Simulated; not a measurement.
# MnAs, rocksalt type: two electronic states of one cell

An SCF can end in more than one state. Here MnAs, rocksalt type, a structure type of another compound, with these elements put in, is run from each state found earlier: which lies lowest, and what else changes?

Computed, not measured: unnamed code, DFT, PBE, with U_eff = 2.44 eV on Mn d, plane waves, PAW.

### Step 1. The system as given

The structure is cubic, space group Fm-3m (No. 225). Conventional cell: a = 5.212 Å, b = 5.212 Å, c = 5.212 Å, α = 90.00°, β = 90.00°, γ = 90.00°. Mn (site symmetry m-3m) has 6 As at 2.61 Å as nearest neighbours. As (site symmetry m-3m) has 6 Mn at 2.61 Å as nearest neighbours.

Structure file:

```cif
data_structure
_symmetry_space_group_name_H-M 'P 1'
_symmetry_Int_Tables_number 1
_cell_length_a 3.6855
_cell_length_b 3.6855
_cell_length_c 5.2121
_cell_angle_alpha 90.000
_cell_angle_beta 90.000
_cell_angle_gamma 90.000
_cell_volume 70.79
loop_
_atom_site_label
_atom_site_type_symbol
_atom_site_fract_x
_atom_site_fract_y
_atom_site_fract_z
_atom_site_occupancy
Mn1 Mn 0.00000 0.00000 0.00000 1
Mn2 Mn 0.50000 0.50000 0.50000 1
As1 As 0.00000 0.00000 0.50000 1
As2 As 0.50000 0.50000 0.00000 1
```

The states: A, Mn1 up, Mn2 up (collinear spin); B, Mn1 up, Mn2 down (collinear spin). Each run reads its own saved solution as saved_state.

### Step 2. Run from state A

input.yaml

```yaml
crystal:
  lattice:
    - [2.60603676, 2.60603676, 0.0]
    - [-2.60603676, 2.60603676, 0.0]
    - [0.0, 0.0, 5.21207351]
  atoms:
    - { symbol: Mn, position: [0.0, 0.0, 0.0], spin: 4.0 }
    - { symbol: Mn, position: [0.5, 0.5, 0.5], spin: 4.0 }
    - { symbol: As, position: [0.0, 0.0, 0.5] }
    - { symbol: As, position: [0.5, 0.5, 0.0] }
kpoints:
  mp_grid: { grid: [6, 6, 5], shift: [0, 0, 0] }
  band_path:
    path:
      - [0.0, 0.0, 0.0]
      - [0.5, 0.5, 0.0]
      - [0.625, 0.375, 0.25]
      - [0.75, 0.0, 0.0]
      - [0.0, 0.0, 0.0]
      - [0.5, 0.0, 0.5]
      - [0.75, 0.25, 0.0]
      - [0.5, 0.5, 0.0]
    npoints: 20
magnetization:
  spin_polarized: true
scf:
  occupations: { method: fermi_dirac, width: 0.0923 }
  lower_state_search: "off"
  max_iter: 200
hamiltonian:
  pseudopotentials: { kind: paw }
  xc: pbe
  hubbard:
    projectors: all-electron-ortho-atomic
    sites: [{ species: Mn, l: d, u_eff: 2.44 }]
basis:
  ecutwfc: 420
  fft_grid_basis: typed
output:
  forces: true
  stress: true
  eigenvalues: true
  bader: true
  populations: true
  elf: true
  write_potential: true
  volumetric_format: npy
  dos:
    e_range: [-12, 8]
    de: 0.05
    projected: { site_lists: { As: [As], Mn: [Mn] } }
  write_density: true
checkpoint:
  read: saved_state
```

Command:

```bash
dft run input.yaml --threads 1 --pin off --max-ram 2560MiB --backend cpu --events-out ev --progress --plain --runs-dir out
```

The log of the run, cut to the lines that bear on the results:

```text
Warning: checkpoint.read: basis.xc_grid differs: saved 1, current 2 (points along each axis for each point of the dense box; where the key is left out runs that use forces, runs that use the stress, dielectric runs by a finite field, finite-displacement phonons, runs of [...]
Warning: RAYON_NUM_THREADS=1 ignored (pool sized by the plan → 1); use --threads N
Mn: projections on atomic orbitals take those of the free atom [Ne] 3s2 3p6 3d5 4s2, of charge +0.00 (hamiltonian.pseudopotentials.projection_atoms); the dataset's partial waves leave at most 9.0e-7 of an orbital's norm unspanned inside its sphere
As: projections on atomic orbitals take those of the free atom [Ar] 3d10 4s2 4p3, of charge +0.00 (hamiltonian.pseudopotentials.projection_atoms); the dataset's partial waves leave at most 1.7e-6 of an orbital's norm unspanned inside its sphere
[...]
Pseudopotentials: kind: paw
Pseudopotential: Mn, paw, valence charge 15, recommended cutoff 420 eV (normal), Mn.paw
Pseudopotential: As, paw, valence charge 15, recommended cutoff 420 eV (normal), As.paw
Functional definition: PBE
[...]
Crystal: 4 atoms, lattice volume = 70.795 Å³
Basis set: ecut = 420 eV, 1393 PW (Γ), exchange–correlation on 50×50×72 points (8 copies of the dense FFT grid, shifted against one another)
Bands: 41, of which v1, the nominal top of the filled ones, is band 30 counted from 1 (29 counted from 0)
Symmetry: 32 space group operations
Space group: Fm-3m (ITA 225), of the structure as read, at distance tolerance 4.1e-5 Å
[...]
NSCF: frozen V_eff on 141 k-points
SCF converged after 7 iterations
Magnetization: 8.0492 μB (34.0246 up, 25.9754 down)
Absolute magnetization: 9.0671 μB (∫|ρ↑−ρ↓|, with the PAW one-centre terms)
Spin contamination: 0.5286 ħ² per cell (⟨S²⟩ above its minimum at these occupations)
Per-site moments (μB) at R_I (Å): [(4.030445272632521, 1.0749901614375), (4.03044527263252, 1.0749901614375), (-0.19011164924989493, 1.0749901614375), (-0.19011164924989507, 1.0749901614375)]
Free energy (F): -17508.291468 eV
[...]
E sigma→0 (E₀):  -17508.276471 eV
Entropy (-TS):   -0.029994 eV (-7.499 meV/atom)
Fermi energy:    12.670942 eV
[...]
--- Forces (eV/Å), atoms counted from 1 ---
  atom   1  Mn    -0.00000000    -0.00000000    -0.00000000
  atom   2  Mn     0.00000000    -0.00000000    -0.00000000
  atom   3  As     0.00000000    -0.00000000     0.00000000
  atom   4  As     0.00000000     0.00000000     0.00000000
[...]
--- Stress (GPa, compression-positive) ---
        4.975375      -0.000000       0.000000
        0.000000       4.975375       0.000000
        0.000000       0.000000       5.758378
  P = ⅓ Tr σ = 5.2364 GPa (52.364 kbar)
--- Band table (eV; the first three rows and the last of 60) ---
[...]
Occupation matrices written to <dir>
--- Löwdin populations: 4 sites ---
  site symbol       q [e]    m [muB]
     0     Mn     14.0355     4.2980
     1     Mn     14.0355     4.2980
     2     As     15.8464    -0.3038
     3     As     15.8464    -0.3038
  spilling = 0.003935 (of n_electrons = 60.000000)
--- Bader charges: 4 sites ---
  site symbol  charge [e]  shift [e]    m [muB]
     0     Mn      0.8874     0.0015     4.2140
     1     Mn      0.8875     0.0015     4.2140
     2     As     -0.8875     0.0015    -0.1894
     3     As     -0.8874     0.0015    -0.1894
  estimated error of the sums over rays = 5.2e-4 e
```

Run time: 52 s. Hardware: 1 thread of Arm Neoverse V2, shared host; peak memory 0.82 GiB.

### Step 3. What state A looks like

States per cell by energy window, from dos.tsv and pdos.tsv (tetrahedra; eV from the Fermi level):

```csv
from,to,total,up,down,As p,Mn s,Mn d
-7.0,-6.0,0.33,0.33,0.00,0.16,0.04,0.13
-6.0,-5.0,3.13,2.87,0.26,1.12,0.13,1.83
-5.0,-4.0,6.21,4.85,1.35,1.44,0.12,4.55
-4.0,-3.0,3.08,2.34,0.73,0.81,0.08,2.10
-3.0,-2.0,3.05,1.46,1.58,1.67,0.15,1.04
-2.0,-1.0,2.85,1.05,1.81,1.82,0.08,0.82
-1.0,0.0,1.35,1.10,0.24,0.92,0.05,0.28
0.0,1.0,1.26,0.99,0.27,0.79,0.02,0.34
1.0,2.0,4.14,0.80,3.34,0.75,0.12,3.01
2.0,3.0,5.04,0.30,4.75,0.55,0.19,4.11
3.0,4.0,1.71,0.26,1.45,0.43,0.17,0.90
4.0,5.0,1.39,0.92,0.47,0.25,0.39,0.17
```

Gathered by element (positive charge: electrons given up): Löwdin charges also hold the electrons that the projection spills.

```csv
element,atoms,Bader charge (e),Bader volume (Å³),Löwdin charge (e),"Bader moment, size (μB)"
Mn,2,+0.89,12.3,+0.96,4.21
As,2,-0.89,23.1,-0.85,0.19
```

The Löwdin projection spills 0.4 % of the electrons and depends on the orbitals chosen; where it disagrees with Bader's partition, neither is an observable.

Occupation eigenvalues of the Hubbard shells:

```csv
atom,shell,spin,eigenvalues
Mn1,d,up,0.92 0.93 0.99 0.99 0.99
Mn1,d,down,0.06 0.06 0.06 0.23 0.23
Mn2,d,up,0.92 0.93 0.99 0.99 0.99
Mn2,d,down,0.06 0.06 0.06 0.23 0.23
```

The main site moments: Mn1 up, Mn2 up.

### Step 4. State B: the run

input.yaml, as its differences from that of step 2:

```diff
@@ -7,3 +7,3 @@
     - { symbol: Mn, position: [0.0, 0.0, 0.0], spin: 4.0 }
-    - { symbol: Mn, position: [0.5, 0.5, 0.5], spin: 4.0 }
+    - { symbol: Mn, position: [0.5, 0.5, 0.5], spin: -4.0 }
     - { symbol: As, position: [0.0, 0.0, 0.5] }
@@ -12,13 +12,2 @@
   mp_grid: { grid: [6, 6, 5], shift: [0, 0, 0] }
-  band_path:
-    path:
-      - [0.0, 0.0, 0.0]
-      - [0.5, 0.5, 0.0]
-      - [0.625, 0.375, 0.25]
-      - [0.75, 0.0, 0.0]
-      - [0.0, 0.0, 0.0]
-      - [0.5, 0.0, 0.5]
-      - [0.75, 0.25, 0.0]
-      - [0.5, 0.5, 0.0]
-    npoints: 20
 magnetization:
```

Command:

```bash
dft run input.yaml --threads 1 --pin off --max-ram 2560MiB --backend cpu --events-out ev --progress --plain --runs-dir out
```

The log of the run, cut to the lines that bear on the results:

```text
Warning: checkpoint.read: basis.xc_grid differs: saved 1, current 2 (points along each axis for each point of the dense box; where the key is left out runs that use forces, runs that use the stress, dielectric runs by a finite field, finite-displacement phonons, runs of [...]
Warning: RAYON_NUM_THREADS=1 ignored (pool sized by the plan → 1); use --threads N
Mn: projections on atomic orbitals take those of the free atom [Ne] 3s2 3p6 3d5 4s2, of charge +0.00 (hamiltonian.pseudopotentials.projection_atoms); the dataset's partial waves leave at most 9.0e-7 of an orbital's norm unspanned inside its sphere
As: projections on atomic orbitals take those of the free atom [Ar] 3d10 4s2 4p3, of charge +0.00 (hamiltonian.pseudopotentials.projection_atoms); the dataset's partial waves leave at most 1.7e-6 of an orbital's norm unspanned inside its sphere
[...]
[... 2 set-up lines as earlier in the session ...]
[...]
Fermi energy:    12.613965 eV
[...]
--- Forces (eV/Å), atoms counted from 1 ---
  atom   1  Mn     0.00000000     0.00000000     0.00000000
  atom   2  Mn     0.00000000     0.00000000     0.00000000
  atom   3  As     0.00000000    -0.00000000     0.00000000
  atom   4  As     0.00000000     0.00000000     0.00000000
[...]
--- Stress (GPa, compression-positive) ---
        4.544602       0.000000       0.000000
        0.000000       4.544602       0.000000
        0.000000       0.000000       5.613543
  P = ⅓ Tr σ = 4.9009 GPa (49.009 kbar)
--- Band table (eV; the first three rows and the last of 60) ---
[...]
Occupation matrices written to <dir>
--- Löwdin populations: 4 sites ---
  site symbol       q [e]    m [muB]
     0     Mn     14.0354     4.2282
     1     Mn     14.0354    -4.2282
     2     As     15.8455     0.0825
     3     As     15.8455    -0.0825
  spilling = 0.003971 (of n_electrons = 60.000000)
--- Bader charges: 4 sites ---
  site symbol  charge [e]  shift [e]    m [muB]
     0     Mn      0.8940     0.0015     4.1492
     1     Mn      0.8940     0.0015    -4.1492
     2     As     -0.8940     0.0015     0.0510
     3     As     -0.8940     0.0015    -0.0510
  estimated error of the sums over rays = 5.2e-4 e
```

It took 35 s on 1 thread of Arm Neoverse V2, shared host; peak memory 0.54 GiB.

### Step 5. State B: levels and charges

States per cell by energy window, from dos.tsv and pdos.tsv (tetrahedra; eV from the Fermi level):

```csv
from,to,total,up,down,As p,Mn s,Mn d
-7.0,-6.0,0.07,0.04,0.04,0.04,0.01,0.02
-6.0,-5.0,3.12,1.56,1.56,1.42,0.21,1.42
-5.0,-4.0,6.33,3.17,3.17,1.13,0.03,5.08
-4.0,-3.0,3.58,1.79,1.79,1.07,0.15,2.22
-3.0,-2.0,2.33,1.17,1.17,1.32,0.09,0.80
-2.0,-1.0,3.00,1.50,1.50,1.90,0.09,0.88
-1.0,0.0,1.57,0.78,0.78,1.04,0.05,0.38
0.0,1.0,1.39,0.69,0.69,0.81,0.05,0.44
1.0,2.0,3.42,1.71,1.71,0.51,0.14,2.52
2.0,3.0,5.76,2.88,2.88,0.75,0.17,4.55
3.0,4.0,1.52,0.76,0.76,0.43,0.15,0.75
4.0,5.0,1.21,0.60,0.60,0.22,0.36,0.19
```

By element, from the tables in the log (a charge is positive for electrons lost): Löwdin charges also hold the electrons that the projection spills.

```csv
element,atoms,Bader charge (e),Bader volume (Å³),Löwdin charge (e),"Bader moment, size (μB)"
Mn,2,+0.89,12.3,+0.96,4.15
As,2,-0.89,23.1,-0.84,0.05
```

The Löwdin projection spills 0.4 % of the electrons and depends on the orbitals chosen; where it disagrees with Bader's partition, neither is an observable.

Occupation eigenvalues of the Hubbard shells:

```csv
atom,shell,spin,eigenvalues
Mn1,d,up,0.92 0.92 0.99 0.99 0.99
Mn1,d,down,0.06 0.06 0.06 0.22 0.24
Mn2,d,up,0.06 0.06 0.06 0.22 0.24
Mn2,d,down,0.92 0.92 0.99 0.99 0.99
```

The main site moments: Mn1 up, Mn2 down.

### Step 6. Results

```csv
state,free energy (meV/atom),largest site moment (μB),size of the net moment (μB/cell),gap (eV),pressure (GPa),largest force (eV/Å),SCF cycles
A,0.0,4.03,8.05,metal,5.2,0.00,7
B,35.9,3.98,0.00,metal,4.9,0.00,7
```

**Reading.** State A lies lowest, 35.9 meV per atom under state B. Every run converged, so convergence alone does not show that a state is the lowest.
